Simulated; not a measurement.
All numbers below come from DFT PBE, scalar-relativistic, plane waves, PAW. Cutoff 420 eV, Γ-centred meshes of about 0.25 Å⁻¹ or finer for metals and 0.3 Å⁻¹ for insulators (2π included), Gaussian smearing. No spin polarisation.

Relaxed structures of CsCuAg3, with energies over the first row. Coordination counts all near atoms (those within 1.25 times the shortest distance at each site; a plus sign parts nearer from farther groups; a slash parts the counts of unlike sites).

| # | form | sites | V (Å³/atom) | coordination | ΔE (meV/atom) |
| --- | --- | --- | --- | --- | --- |
| 1 | P-6m2 | Cs 1e; Cu 1c; Ag 3k | 25.6 | Cs 15, Cu 6+3, Ag 6 | 0 |
| 2 | P4mm | Cs 1b; Cu 1a; Ag 2c, 1a | 26.0 | Cs 16, Cu 6, Ag 4/6 | 7 |

A further structure, relaxed alike:

```cif
data_structure
_symmetry_space_group_name_H-M 'P6/mmm'
_symmetry_Int_Tables_number 191
_cell_length_a 5.4722
_cell_length_b 5.4722
_cell_length_c 6.4816
_cell_angle_alpha 90.000
_cell_angle_beta 90.000
_cell_angle_gamma 120.000
_cell_volume 168.09
loop_
_atom_site_label
_atom_site_type_symbol
_atom_site_symmetry_multiplicity
_atom_site_Wyckoff_symbol
_atom_site_fract_x
_atom_site_fract_y
_atom_site_fract_z
_atom_site_occupancy
Cs1 Cs 1 a 0.00000 0.00000 0.00000 1
Cu1 Cu 1 b 0.00000 0.00000 0.50000 1
Ag1 Ag 3 g 0.50000 0.00000 0.50000 1
```

Problem. Place it among the others.

Solution. It is the lowest, 102 meV/atom below row 1, with space group P6/mmm (No. 191) and 33.6 Å³/atom. Counting all near atoms, this cell has Cs 2, Cu 6+2, Ag 6 and row 1 has Cs 15, Cu 6+3, Ag 6. Around Cs lie 2 Cu at 3.24 Å and 12 Ag at 4.24 Å; Cu is surrounded by 6 Ag at 2.74 Å and 2 Cs at 3.24 Å; around Ag lie 2 Cu at 2.74 Å, 4 Ag at 2.74 Å and 4 Cs at 4.24 Å.

Even the lowest cell shown lies +0.13 eV/atom against the elements' standard structures at this level. The k mesh leaves some 4 meV/atom of noise in the energy of each metallic cell. With atoms moved at random, the further cell came back. Row 1 and row 2 had no clear such test and can be saddle points. Some types were kept out of the candidates beforehand, so the set may lack a known form.

Wall-clock times, where recorded: PBE cell relaxation (3 runs, 5 atoms), 56 s to 6.8 min each on one thread; PBE phonon run, 5.7 min on 3 threads. They ran on Arm Neoverse V2. Launch command of the longest: `dft run input.yaml --threads 1 --pin off --max-ram 2560MiB --backend cpu --events-out ev --progress --plain --runs-dir out`. The times give a sense of scale, and aren't a controlled comparison. The hosts were shared, so the times are rough. The program was a development build.
